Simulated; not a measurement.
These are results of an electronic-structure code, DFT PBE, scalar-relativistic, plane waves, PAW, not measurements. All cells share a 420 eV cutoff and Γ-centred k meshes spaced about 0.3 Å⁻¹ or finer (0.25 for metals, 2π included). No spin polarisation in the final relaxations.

Temperature and zero-point effects are left out. All come from trial cells, and lower structures may exist.

Question: These unrelaxed guesses for Zn6O are each relaxed within their symmetry. Order them by the energy at which they end, lowest first.
A.

```xyz
7
Lattice="-3.1891 3.1891 2.5869 3.1891 -3.1891 2.5869 3.1891 3.1891 -2.5869" Properties=species:S:1:pos:R:3 pbc="T T T"
Zn    0.0000    3.1891    1.2935
Zn    3.1891    0.0000    1.2935
Zn    2.1282    2.1282    2.5869
Zn    1.0609    1.0609    0.0000
Zn   -2.1282    2.1282    2.5869
Zn    2.1282   -2.1282    2.5869
O     0.0000    0.0000    2.5869
```

B.

```xyz
14
Lattice="4.7000 0.0000 0.0000 -2.3500 4.0703 0.0000 0.0000 0.0000 9.6600" Properties=species:S:1:pos:R:3 pbc="T T T"
Zn   -1.5667    2.7137    3.6225
Zn   -0.7835    4.0703    1.2075
Zn    0.7835    4.0703    3.6225
Zn   -0.7833    1.3567    1.2075
Zn    0.7833    1.3567    3.6225
Zn    1.5667    2.7137    1.2075
Zn    1.5667    2.7137    6.0375
Zn    3.1333    2.7137    8.4525
Zn    0.7833    1.3567    8.4525
Zn    3.9167    1.3567    6.0375
Zn    1.5665    0.0000    6.0375
Zn    3.1335    0.0000    8.4525
O     0.0000    2.7135    2.4150
O     2.3500    1.3568    7.2450
```

C.

```xyz
7
Lattice="2.9000 0.0000 0.0000 -1.4500 2.5115 0.0000 0.0000 0.0000 12.7000" Properties=species:S:1:pos:R:3 pbc="T T T"
Zn    0.0000    1.6743    2.9464
Zn    0.0000    0.0000    0.0000
Zn    0.0000    0.0000    4.9022
Zn    0.0000    1.6743    6.8453
Zn    0.0000    0.0000    8.8011
Zn    0.0000    1.6743   10.7442
O     0.0000    1.6743    1.0033
```

D.

```xyz
7
Lattice="2.8000 0.0000 0.0000 -1.4000 2.4249 0.0000 0.0000 0.0000 13.6000" Properties=species:S:1:pos:R:3 pbc="T T T"
Zn    0.0000    1.6166    5.7120
Zn    1.4000    0.8083    7.8880
Zn    1.4000    0.8083   12.2536
Zn    0.0000    1.6166    1.3464
Zn    1.4000    0.8083    3.5224
Zn    0.0000    1.6166   10.0776
O     0.0000    0.0000    0.0000
```

Answer: C (ends in P3m1, 0 meV/atom), D (ends in P-3m1, 13 meV/atom), A (ends in I4/mmm, 79 meV/atom), B (ends in P-31c, 100 meV/atom).

The k mesh leaves some 4 meV/atom of noise in the energy of each metallic cell. With atoms moved at random, P3m1 (by 13 meV/atom) fell into a lower structure; P-3m1 came back. Without a clear test, and held by symmetry: I4/mmm and P-31c. Some types were kept out of the candidates beforehand, so the set may lack a known form.

Timing: 8 of the runs behind this (PBE cell relaxation; inputs of 7 to 14 atoms) took 29 s to 3.9 min of wall time each (median 97 s), on one thread of Arm Neoverse V2. Launch command: `dft run input.yaml --threads 1 --pin off --max-ram 2560MiB --backend cpu --events-out ev --progress --plain --runs-dir out`. The hosts were shared with other jobs. The program was a development build.
